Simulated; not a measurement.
Molecular dynamics on a 2×2×2 supercell (32 atoms) of BeCdO2 (ordering on zincblende), relaxed with r2SCAN. Forces come from r2SCAN in a plane-wave code: a Langevin thermostat at fixed volume, 1000 K, steps of 1 fs. Spin polarisation is off, nuclei are classical, and the run is far too short for thermal averages. The structure comes from a prototype and may be hypothetical.

```yaml
crystal:
  lattice:
    - [5.9650953489, 0.0, 0.0]
    - [0.0, 5.9650953489, 0.0]
    - [0.0, 0.0, 9.632885857]
  atoms:
    - { symbol: Be, position: [0.0, 0.0, 0.0] }
    - { symbol: O, position: [0.0, 0.25, 0.0865155576] }
    - { symbol: Cd, position: [0.25, 0.25, 0.25] }
    - { symbol: O, position: [0.25, 0.0, 0.4134844424] }
    - { symbol: Be, position: [0.0, 0.0, 0.5] }
    - { symbol: O, position: [0.0, 0.25, 0.5865155576] }
    - { symbol: Cd, position: [0.25, 0.25, 0.75] }
    - { symbol: O, position: [0.25, 0.0, 0.9134844424] }
    - { symbol: Be, position: [0.0, 0.5, 0.0] }
    - { symbol: O, position: [0.0, 0.75, 0.0865155576] }
    - { symbol: Cd, position: [0.25, 0.75, 0.25] }
    - { symbol: O, position: [0.25, 0.5, 0.4134844424] }
    - { symbol: Be, position: [0.0, 0.5, 0.5] }
    - { symbol: O, position: [0.0, 0.75, 0.5865155576] }
    - { symbol: Cd, position: [0.25, 0.75, 0.75] }
    - { symbol: O, position: [0.25, 0.5, 0.9134844424] }
    - { symbol: Be, position: [0.5, 0.0, 0.0] }
    - { symbol: O, position: [0.5, 0.25, 0.0865155576] }
    - { symbol: Cd, position: [0.75, 0.25, 0.25] }
    - { symbol: O, position: [0.75, 0.0, 0.4134844424] }
    - { symbol: Be, position: [0.5, 0.0, 0.5] }
    - { symbol: O, position: [0.5, 0.25, 0.5865155576] }
    - { symbol: Cd, position: [0.75, 0.25, 0.75] }
    - { symbol: O, position: [0.75, 0.0, 0.9134844424] }
    - { symbol: Be, position: [0.5, 0.5, 0.0] }
    - { symbol: O, position: [0.5, 0.75, 0.0865155576] }
    - { symbol: Cd, position: [0.75, 0.75, 0.25] }
    - { symbol: O, position: [0.75, 0.5, 0.4134844424] }
    - { symbol: Be, position: [0.5, 0.5, 0.5] }
    - { symbol: O, position: [0.5, 0.75, 0.5865155576] }
    - { symbol: Cd, position: [0.75, 0.75, 0.75] }
    - { symbol: O, position: [0.75, 0.5, 0.9134844424] }
kpoints:
  mp_grid: { grid: [2, 2, 2] }
hamiltonian:
  xc: r2scan
scf:
  occupations: { method: fermi_dirac, width: 0.086 }
md:
  ensemble: nvt_langevin
  temperature: 1000
  timestep: 1.0
  n_steps: 20
  initial_velocities: maxwell_boltzmann
  seed: 8611
```

Command: `dft run input.yaml --threads 4 --pin off --max-ram 3686MiB --backend cpu --events-out ev --progress --plain --runs-dir out`. It took 4.8 min on 4 threads of Arm Neoverse V2, on a shared host; peak host memory 2.4 GiB.

```csv
step,t (fs),T (K),free energy F from step 0 (meV/atom),kinetic energy (meV/atom),largest force (eV/Å)
0,0,969,0.0,125.2,0.00
1,1,930,0.8,120.2,0.33
2,2,924,3.0,119.5,0.69
3,3,914,6.9,118.1,1.08
4,4,887,12.1,114.7,1.51
5,5,843,18.8,109.0,1.97
6,6,813,26.8,105.1,2.49
7,7,733,35.6,94.7,3.03
8,8,661,44.6,85.4,3.52
9,9,590,53.3,76.3,3.91
10,10,531,61.5,68.6,4.22
11,11,501,68.5,64.8,4.38
12,12,474,74.1,61.2,4.33
13,13,456,78.4,59.0,4.09
14,14,400,81.3,51.7,3.70
15,15,403,83.2,52.0,3.21
16,16,427,83.8,55.1,2.61
17,17,468,83.4,60.5,2.64
18,18,485,82.8,62.6,2.64
19,19,518,82.1,67.0,2.57
20,20,529,81.0,68.3,2.43
```

The temperature starts at 969 K, is lowest at step 14 (400 K, 14 fs) and ends at 529 K. The thermostat hasn't had time to restore it. The atoms start on their lattice sites with kinetic energy alone, so much of it first passes into potential energy. By the last step the atoms have moved 0.13 Å in the root mean square, the drift of the whole cell taken out, 0.23 Å at most.

Positions (Å) and forces (eV/Å) at step 20:
```
Be   0.059  -0.014  -0.018    -0.747   0.513   0.263
O   -0.058   1.516   0.877     0.467   0.221   0.155
Cd   1.550   1.574   2.431    -1.068  -1.097   0.894
O    1.589  -0.178   3.987    -1.140   1.807  -0.138
Be   0.003  -0.084   4.613     0.461   0.374   2.223
O    0.119   1.511   5.584    -1.271  -0.354   0.183
Cd   1.480   1.524   7.185     0.145  -0.783   0.118
O    1.586  -0.107   8.839    -1.890   1.130  -0.751
Be   0.100   2.946   0.098    -0.376   0.073  -1.107
O    0.029   4.589   0.838     0.060  -1.490  -0.848
Cd   1.408   4.417   2.422     0.786   0.668  -0.390
O    1.362   3.019   3.916     0.901  -0.765   1.637
Be  -0.024   3.046   4.860     0.455  -0.652  -0.182
O    0.040   4.446   5.749    -0.614   0.197  -1.116
Cd   1.513   4.453   7.294    -0.331  -0.250   0.322
O    1.529   2.818   8.824    -0.406   1.379   0.529
Be   2.856  -0.061   0.115     1.374   0.319  -0.336
O    2.829   1.425   0.870     1.822   0.563  -0.129
Cd   4.417   1.583   2.430    -0.001  -1.273  -0.619
O    4.391  -0.051   4.022     2.021  -0.131  -1.347
Be   3.027   0.034   4.755    -0.994  -0.548   0.585
O    3.024   1.434   5.596    -0.416   0.571   0.020
Cd   4.448   1.482   7.182     0.615  -0.168   0.818
O    4.409  -0.008   8.984     0.729   0.286  -1.796
Be   3.021   3.008   0.027    -0.531  -0.343  -0.465
O    2.858   4.480   0.919     1.534  -1.140  -0.049
Cd   4.603   4.437   2.357    -1.688   0.673   0.290
O    4.541   2.984   3.949    -0.965   0.621   1.011
Be   2.991   2.980   4.885    -0.029  -0.158  -0.338
O    2.935   4.325   5.761     0.647   0.044  -0.958
Cd   4.458   4.546   7.237     0.246   0.521   0.614
O    4.428   3.040   8.743     0.205  -0.805   0.908
```
